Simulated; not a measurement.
The calculation used DFT PBE, scalar-relativistic, plane waves, PAW. Settings: cutoff 420 eV, Γ-centred meshes spaced at most about 0.3 Å⁻¹ (2π included), Gaussian smearing. No spin polarisation in the final relaxations.

All energies are static (0 K, no zero-point motion). All come from trial cells, and lower structures may exist.

Question: These unrelaxed guesses for GaP are each relaxed within their symmetry. Order them by the energy at which they end, lowest first.
A.

```
Ga P
1.0
     6.08140    0.00000    0.00000
     0.00000    6.08140    0.00000
     0.00000    0.00000    3.26979
Ga P
4 4
Direct
  0.09788 0.09788 0.50000
  0.40212 0.59788 0.25000
  0.90212 0.90212 0.00000
  0.59788 0.40212 0.75000
  0.71587 0.71587 0.50000
  0.28413 0.28413 0.00000
  0.21587 0.78413 0.75000
  0.78413 0.21587 0.25000
```

B.

```
Ga P
1.0
     6.33121    0.00000    0.00000
     0.00000    3.86758    0.00000
     0.00000    0.00000    6.50099
Ga P
4 4
Direct
  0.82107 0.75000 0.40954
  0.67893 0.25000 0.90954
  0.32107 0.75000 0.09046
  0.17893 0.25000 0.59046
  0.82107 0.25000 0.59046
  0.67893 0.75000 0.09046
  0.32107 0.25000 0.90954
  0.17893 0.75000 0.40954
```

Answer: B (ends in Pnma, 0 meV/atom), A (ends in P4_32_12, 118 meV/atom).

With atoms moved at random, P4_32_12 came back. Other cells relaxed within their symmetry can be saddle points. The part of the Crystallography Open Database at hand lists GaP in space group No. 216, which no cell shown has. Some structure types and database cells were kept out of the candidates from the start, so a known form may be missing.

Of two of the runs behind this (PBE cell relaxation; inputs of 8 atoms), the shorter took 56 s of wall time and the longer 3.2 min, on one thread of Arm Neoverse V2 or Intel Xeon Platinum 8375C (Ice Lake). Launch command: `dft run input.yaml --threads 1 --pin off --max-ram 2560MiB --backend cpu --events-out ev --progress --plain --runs-dir out`. The hosts were shared with other jobs. The program was a development build.
